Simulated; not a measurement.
# LaSe in the CsCl-type structure

Method: PBEsol, scalar-relativistic; no spin polarisation; PAW, 420 eV, Γ-centred 8×8×8 mesh, 0.05 eV Gaussian smearing. The datasets are the program's generated set soft_2.

```
La Se
1.0
     3.65049    0.00000    0.00000
     0.00000    3.65049    0.00000
     0.00000    0.00000    3.65049
La Se
1 1
Cartesian
  0.0000 0.0000 0.0000
  1.8252 1.8252 1.8252
```

The start was a prototype's sites filled with these elements. The Crystallography Open Database lists the compound in space group Fm-3m (rock salt), so this is a trial structure.

The cell above was scaled in volume, its shape and atoms being fixed by the lattice's symmetry. Energies are counted from the cell above.

```tsv
V (Å³/atom)	ΔE (meV/atom)	P from the stress (GPa)
23.350	10.10	3.47
23.837	2.41	1.63
24.323	0.00	-0.01
24.810	2.33	-1.49
25.296	8.91	-2.82
```

Question: Do the energies and the pressures agree? Compare −ΔE/ΔV between neighbouring points (1 meV/Å³ = 0.1602 GPa) with the mean of their pressures.

Answer: 
```csv
interval (Å³/atom),−ΔE/ΔV (GPa),mean P (GPa)
23.35 to 23.84,2.5,2.6
23.84 to 24.32,0.8,0.8
24.32 to 24.81,-0.8,-0.8
24.81 to 25.30,-2.2,-2.2
```
They differ by 0.02 GPa at most.

Question: What do the two routes give for V0, B0 and B0′?

Answer: A third-order Birch–Murnaghan fit of the energies: V0 = 24.32 Å³/atom, B0 = 78 GPa, B0′ = 4.4. A polynomial of P in ln V, with B = −dP/d ln V at P = 0: V0 = 24.32 Å³/atom, B0 = 78 GPa, B0′ = 4.4.

B0·V0 = 78.0 GPa × 24.32 Å³ = 11.84 eV/atom sets the scale: near the minimum ΔE ≈ ½ B0 V0 x², with x = V/V0 − 1, and a pressure of 0.8 GPa squeezes the volume by about 1 %. At the ends of the curve: x = −4.0 % predicts 9.4 meV/atom and the run gives 10.1; x = +4.0 % predicts 9.6 meV/atom and the run gives 8.9. The curve is steeper than the parabola on the compressed side and flatter on the expanded side: the bulk modulus rises with pressure.

Scalar-relativistic only: spin–orbit splittings of the heavy atoms' levels are missing. The cell is a metal with an odd number of electrons, and spin polarisation wasn't tried.

Cost: 5 of the runs behind this (PBEsol single point; inputs of 2 atoms) needed 1.3 to 3.3 s of wall time each (median 1.3 s), on 4 threads (processor not recorded). The program was a development build.
